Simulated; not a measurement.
# Mg$_{3}$NiS$_{4}$: computed properties

These are results of an electronic-structure code, DFT PBE, scalar-relativistic, plane waves, PAW, not measurements.

Settings: cutoff 420 eV, Γ-centred mesh 10×10×10 on the computed 8-atom cell, Gaussian smearing of 0.10 eV; collinear spin from starting moments 0.0 0.0 0.0 1.4 0.0 0.0 0.0 0.0 μB.

The structure is relaxed at this level of theory with its symmetry kept, and needn't be the ground state of this composition.

```
Mg Ni S
1.0
    -2.79591    2.79591    5.56862
     2.79591   -2.79591    5.56862
     2.79591    2.79591   -5.56862
Mg Ni S
3 1 4
Direct
  0.75000 0.25000 0.50000
  0.00000 0.00000 0.00000
  0.25000 0.75000 0.50000
  0.50000 0.50000 0.00000
  0.85562 0.38265 0.00000
  0.14438 0.14438 0.52703
  0.38265 0.85562 0.00000
  0.61735 0.61735 0.47297
```

(1) Formation energy from the elements' standard states (uncorrected)?

(2) Kohn–Sham band gap?

(3) Density of states at the Fermi level?

(4) Orbital (Löwdin) character within 0.5 eV of the Fermi level?

(5) Bader charge by site (e)?

(6) Total moment?

(7) Moment by site (μB)?

Moments started parallel, and an antiferromagnetic order may lie lower.

Only this magnetic start was tried.

Results:

(1) -1.024 eV/atom.

(2) none (metal).

(3) 5.6 states/eV per cell.

(4) Ni 3d 62 %, S 3p 31 %, unprojected 5 %.

(5) Mg (2 in the cell) 1.63, Mg (1 in the cell) 1.62, Ni (1 in the cell) 0.69, S (4 in the cell) -1.39.

(6) 2.00 μB per cell.

(7) Ni4 1.28, S5 0.09, S6 0.09, S7 0.09, S8 0.09.

The cell was found from a structure generator's guess, not taken from experiment. Löwdin shares on free-atom orbitals overweight diffuse shells.

Timing: of two of the runs behind this (inputs of 8 atoms), the shorter needed 2.6 min of wall time and the longer 3.2 min, on 4 threads of Arm Neoverse V1. Of these: PBE cell relaxation, 2.6 min. Launch command: `dft run input.yaml --threads 4 --pin off --max-ram 8192MiB --backend cpu --events-out ev --progress --plain --runs-dir out`. The hosts were shared, so the times are rough. The program was a development build.
